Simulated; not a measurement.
All numbers below come from an electronic-structure code, DFT PBE, scalar-relativistic, plane waves, PAW, and for the lanthanide a 4f-in-core norm-conserving potential. Settings: cutoff 770 eV, Γ-centred meshes spaced at most about 0.3 Å⁻¹, and about 0.25 Å⁻¹ or finer for metals (2π included), Gaussian smearing. No spin polarisation in the final relaxations.

Temperature and zero-point effects are left out.

Two forms of ErRu₂C were relaxed alike.

1.

Space group P6/mmm (No. 191). a = 4.078 Å, b = 4.078 Å, c = 4.642 Å, α = 90.00°, β = 90.00°, γ = 120.00°
```
atom  site  symmetry       x       y       z
  Er    1b     6/mmm  0.0000  0.0000  0.5000
  Ru    2c      -6m2  0.3333  0.6667  0.0000
   C    1a     6/mmm  0.0000  0.0000  0.0000
```

2.

Space group Pmmm (No. 47). a = 3.090 Å, b = 4.446 Å, c = 5.131 Å, α = 90.00°, β = 90.00°, γ = 90.00°
| atom | site | symmetry | x | y | z |
| --- | --- | --- | --- | --- | --- |
| Er | 1g | mmm | 0.0000 | 0.5000 | 0.5000 |
| Ru | 2s | mm2 | 0.5000 | 0.0000 | 0.2541 |
| C | 1a | mmm | 0.0000 | 0.0000 | 0.0000 |

Question: Which would you expect to be lower, and how large is the difference?

Answer: Cell 2 is lower, by 194 meV/atom. Cell 1 has space group P6/mmm (No. 191), 16.7 Å³/atom and no gap on its mesh; cell 2 has space group Pmmm (No. 47), 17.6 Å³/atom and no gap. Counting Er or Ru atoms around C (for each partner element, those within 1.25 times its shortest distance or 1.15 times the sum of covalent radii, where it is the nearest in units of that sum or under 1.3; a plus sign parts groups by distance over the sum of covalent radii), cell 1 has C 2+6 and cell 2 has C 4+4. The lower one is the more open, so pressure narrows the difference. Even the lower one lies +0.15 eV/atom against the reference forms of the elements (uncorrected), so neither is stable at this level. In cell 1, Er has 2 C at 2.32 Å, 12 Ru at 3.31 Å and 6 Er at 4.08 Å; around Ru lie 3 C at 2.35 Å, 3 Ru at 2.35 Å and 6 Er at 3.31 Å; C has 2 Er at 2.32 Å and 6 Ru at 2.35 Å. In cell 2, Er is surrounded by 8 Ru at 2.99 Å, 2 Er at 3.09 Å and 4 C at 3.39 Å; around Ru lie 2 C at 2.02 Å, 2 Ru at 2.52–2.61 Å, 4 Er at 2.99 Å and 2 Ru at 3.09 Å; C has 4 Ru at 2.02 Å, 2 C at 3.09 Å and 4 Er at 3.39 Å. Both come from invented guesses.

A magnetic state wasn't ruled out in cells without spin, among them P6/mmm. Cells relaxed within their symmetry can be saddle points.

The lanthanide is trivalent by construction, without f bands, f moments or other valences.

Run times: of two of the runs behind this (PBE cell relaxation; inputs of 4 atoms), the shorter needed 3.4 min of wall time and the longer 15 min, on one thread of Arm Neoverse N1. Launch command: `dft run input.yaml --threads 1 --pin off --max-ram 2560MiB --backend cpu --events-out ev --progress --plain --runs-dir out`. The hosts were shared with other jobs. The program was a development build.
